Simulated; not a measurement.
Method: DFT PBE, scalar-relativistic, plane waves, PAW. All cells share a 420 eV cutoff and Γ-centred k meshes spaced at most about 0.3 Å⁻¹ (about 0.25 or finer for metals, 2π included). No spin polarisation.

These are static total energies at zero pressure.

Two relaxed structures of CaSb4:

A.

```yaml
crystal:
  lattice:
    - [-3.44553, 3.44553, 3.44553]
    - [3.44553, -3.44553, 3.44553]
    - [3.44553, 3.44553, -3.44553]
  atoms:
    - { symbol: Ca, position: [0.00000, 0.00000, 0.00000] }
    - { symbol: Sb, position: [0.00000, 0.00000, 0.50000] }
    - { symbol: Sb, position: [0.00000, 0.50000, 0.00000] }
    - { symbol: Sb, position: [0.50000, 0.00000, 0.00000] }
    - { symbol: Sb, position: [0.50000, 0.50000, 0.50000] }
```

B.

```yaml
crystal:
  lattice:
    - [5.04544, -2.13273, 0.00000]
    - [5.04544, 2.13273, 0.00000]
    - [-4.62608, 0.00000, 7.94212]
  atoms:
    - { symbol: Ca, position: [0.50000, 0.50000, 0.00000] }
    - { symbol: Sb, position: [0.83253, 0.83253, 0.41331] }
    - { symbol: Sb, position: [0.70957, 0.70957, 0.82375] }
    - { symbol: Sb, position: [0.29043, 0.29043, 0.17625] }
    - { symbol: Sb, position: [0.16747, 0.16747, 0.58669] }
```

Question: Which form is favoured at zero pressure, and by what margin per atom?

Answer: B is lower, by 266 meV/atom. A has space group Im-3m (No. 229), 32.7 Å³/atom and no gap on its mesh; B has space group C2/m (No. 12), 34.2 Å³/atom and no gap. B holds Sb–Sb chains (shortest 2.92 Å); in A the shortest Sb–Sb distance is 3.45 Å. The lower one is the more open, so pressure narrows the difference. In A, Ca has 8 Sb at 2.98 Å; around Sb lie 2 Ca at 2.98 Å and 6 Sb at 3.45 Å. In B, around Ca lie 6 Sb at 3.25–3.31 Å, 2 Sb at 3.59 Å and 2 Ca at 4.27 Å; Sb on its first site is surrounded by 3 Sb at 2.92 Å, 2 Sb at 3.54 Å and 1 Ca at 3.59 Å; Sb on its second site has 2 Sb at 2.92 Å, 3 Ca at 3.25–3.31 Å and 2 Sb at 3.61 Å. Both come from invented guesses.

These runs have no spin–orbit coupling, which can matter for Sb. Cells relaxed within their symmetry can be saddle points.
